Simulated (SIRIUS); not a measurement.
Crystal: TaS2.

```
CELL_PARAMETERS angstrom
0.00000 3.02369 3.02369
3.02369 0.00000 3.02369
3.02369 3.02369 0.00000
ATOMIC_POSITIONS crystal
Ta 0.00000 0.00000 0.00000
S 0.25000 0.25000 0.25000
S 0.75000 0.75000 0.75000
```

The cell was built by a generator and needn't be a form met in nature.

| Item | Value |
| --- | --- |
| Program | SIRIUS 7.10.0 |
| Task | relaxation of cell and atoms |
| Functional | PBE |
| Dispersion | D3 |
| Potentials or basis | PseudoDojo 0.4.1 PBE standard (scalar relativistic) |
| Cutoff | 807 eV |
| Density cutoff | 3227 eV |
| k mesh | 4 × 4 × 4 |
| Occupations | fermi-dirac, width 0.05 eV |
| Spin | no spin polarisation |

At the start: pressure -3.6 GPa; volume 18.43 Å³/atom.

How do energy, volume and symmetry change on relaxing?

Over 3 steps the energy falls by 6.1 meV/atom and the volume is 17.89 Å³/atom (-2.9 %); space group Fm-3m (No. 225, to 0.05 Å).

The path:
```csv
step,energy change (eV),largest force (eV/Å),pressure (GPa),volume (Å³)
1,0.0000,0.0000,-3.62,55.29
2,-0.0067,0.0000,-2.91,54.96
3,-0.0183,0.0000,0.09,53.67
```

Final structure:
```
Ta S
1.0
     0.00000    2.99388    2.99388
     2.99388    0.00000    2.99388
     2.99388    2.99388    0.00000
Ta S
1 2
Direct
  0.00000 0.00000 0.00000
  0.25000 0.25000 0.25000
  0.75000 0.75000 0.75000
```

Caveat: the k mesh is coarse (spacing up to 0.45 Å⁻¹), so the values aren't converged; pairwise dispersion overbinds metals, which lowers pressure and volume.

Time and hardware: the PBE+D3 cell relaxation behind this (3 atoms in its input) needed 48 s on one thread of Arm Neoverse V2. The host was shared with other jobs.
